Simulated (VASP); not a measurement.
GaAs:

```
Ga As
1.0
     4.10232    0.00000    0.00000
    -2.05116    3.55272    0.00000
     0.00000    0.00000    6.68679
Ga As
2 2
Direct
  0.33333 0.66667 0.00000
  0.66667 0.33333 0.50000
  0.33333 0.66667 0.37600
  0.66667 0.33333 0.87600
```

Measurements of this composition are mostly on another form, of space group No. 216.

The cell isn't the ideal one: cell and atoms relaxed from a first guess.

```yaml
Program: VASP 6.6.1
Task: relaxation of cell and atoms
Functional: PBE
Potentials_or_basis: VASP PAW PBE potentials, release 64 (Ga_d, As)
Cutoff: 600 eV
k_mesh: 9 × 9 × 5
Occupations: fermi-dirac, width 0.05 eV
Spin: no spin polarisation
```

At the start: pressure -1.4 GPa; volume 24.36 Å³/atom.

**Question.** How do energy, volume and symmetry change on relaxing?

**Answer.** Over 9 steps the energy falls by 3.4 meV/atom and the volume is 23.77 Å³/atom (-2.5 %); space group P6_3mc (No. 186, to 0.05 Å).

Step by step:
| step | energy change (eV) | largest force (eV/Å) | pressure (GPa) | volume (Å³) |
| --- | --- | --- | --- | --- |
| 1 | 0.0000 | 0.0271 | -1.38 | 97.46 |
| 2 | -0.0123 | 0.0625 | 0.39 | 94.52 |
| 3 | -0.0127 | 0.0569 | 0.05 | 94.98 |
| 4 | -0.0127 | 0.0567 | 0.07 | 94.93 |
| 5 | -0.0134 | 0.0255 | 0.06 | 94.97 |
| 6 | -0.0136 | 0.0012 | 0.03 | 95.00 |
| 7 | -0.0136 | 0.0051 | 0.01 | 95.00 |
| 8 | -0.0136 | 0.0022 | 0.03 | 95.00 |
| 9 | -0.0136 | 0.0039 | -0.01 | 95.07 |

Final structure:
```
Ga As
1.0
     4.05340    0.00000    0.00000
    -2.02670    3.51035    0.00000
     0.00000    0.00000    6.68132
Ga As
2 2
Direct
  0.33333 0.66667 0.00092
  0.66667 0.33333 0.50092
  0.33333 0.66667 0.37508
  0.66667 0.33333 0.87508
```

Timing: the PBE cell relaxation behind this (4 atoms in its input) took 8.7 min of wall time on one MPI rank of Intel Xeon Platinum 8259CL (Skylake/Cascade Lake). Command: `mpirun -np 1 vasp_std > vasp.out`. The host was shared with other jobs, which can slow a run.
